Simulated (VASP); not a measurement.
A VASP 6.6.1 single-point calculation on BP

INCAR

```
ISIF = 2
ISMEAR = -1
IBRION = -1
SIGMA = 0.02
EDIFF = 1E-7
ENCUT = 520
LASPH = .TRUE.
PREC = Accurate
NBANDS = 11
NELM = 120
LWAVE = .FALSE.
GGA = PE
LREAL = .TRUE.
NSW = 0
LCHARG = .FALSE.
```

KPOINTS

```
KPOINTS created by Atomic Simulation Environment
0
Gamma
12 12 12
0 0 0
```

POSCAR

```
B  P
 1.0000000000000000
     0.0613000000000000    2.1640000000000001    2.2035999999999998
     2.1661000000000001    0.0494000000000000    2.2155000000000000
     2.1739000000000002    2.1837000000000000    0.0416000000000000
 B   P
   1   1
Cartesian
  0.0245706600000000  0.0072131600000000  0.0239868100000000
  2.1576004200000001  2.1623381099999999  2.2197259499999999
```

The recommended PBE PAW datasets give the neutral cell 8 valence electrons.

Command

```
mpirun -np 1 vasp_std
```

Question: How does this run end, and what does it give?

Answer: It converged. Results: gap between bands v and c on the k mesh -4.47 eV (bands overlap: a metal); least direct gap on the k mesh 0.18 eV; pressure 0.3 GPa; largest force 0.13 eV/Å. Band v is the last that the valence electrons fill when counted band by band, and c is the next.

OSZICAR

```
N       E                     dE             d eps       ncg     rms          rms(c)
DAV:   1     0.883090274167E+01    0.88309E+01   -0.40762E+03 19120   0.668E+02
DAV:   2    -0.104830619350E+02   -0.19314E+02   -0.18647E+02 25166   0.106E+02
DAV:   3    -0.110043595361E+02   -0.52130E+00   -0.51726E+00 23432   0.145E+01
DAV:   4    -0.110059335671E+02   -0.15740E-02   -0.15735E-02 22143   0.922E-01
DAV:   5    -0.110059381543E+02   -0.45872E-05   -0.45867E-05 22894   0.486E-02    0.633E+00
DAV:   6    -0.107921523352E+02    0.21379E+00   -0.72762E-01 21244   0.336E+00    0.340E+00
DAV:   7    -0.107869521635E+02    0.52002E-02   -0.63972E-02 23585   0.137E+00    0.131E+00
DAV:   8    -0.107873277040E+02   -0.37554E-03   -0.33028E-03 20902   0.346E-01    0.153E-01
DAV:   9    -0.107874236706E+02   -0.95967E-04   -0.18894E-04 22765   0.904E-02    0.465E-02
DAV:  10    -0.107874310149E+02   -0.73443E-05   -0.25664E-05 21192   0.308E-02    0.181E-02
DAV:  11    -0.107874317951E+02   -0.78020E-06   -0.37487E-06 21920   0.120E-02    0.328E-03
DAV:  12    -0.107874317445E+02    0.50592E-07   -0.37067E-07 21258   0.355E-03
   1 F= -.10787432E+02 E0= -.10786917E+02  d E =-.102964E-02
```

Standard output (part)

```
POSCAR found type information on POSCAR B P
 POSCAR found :  2 types and       2 ions
|     You have a (more or less) 'small supercell' and for smaller cells       |
|     it is recommended to use the reciprocal-space projection scheme!        |
|     The real-space optimization is not efficient for small cells and it     |
|     is also less accurate ...                                               |
|     Therefore, set LREAL=.FALSE. in the INCAR file.                         |
|     The real-space projection scheme for the treatment of the non-local     |
|     real-space optimization of all non-local projectors! BE WARNED that     |
|     a calculation using the real-space projection scheme together with      |
|     non-local projectors which were not real-space optimized (according     |
|     to the plane-wave cutoff used in this calculation) might give more      |
|     or less inaccurate results. I hope you know what you are doing.         |
 LDA part: xc-table for (Slater+PW92), standard interpolation
 POSCAR, INCAR and KPOINTS ok, starting setup
 WAVECAR not read
 entering main loop
```

These settings aren't sound, so the numbers aren't properties of the crystal.

On sound settings PBE gives a gap of -4.37 eV on its mesh and a pressure of 0.1 GPa for the intended cell.

The VASP run behind this (2 atoms in its input) took 2.5 min of wall time on one MPI rank of Intel Xeon Platinum 8488C. The host was shared, so the time is rough.
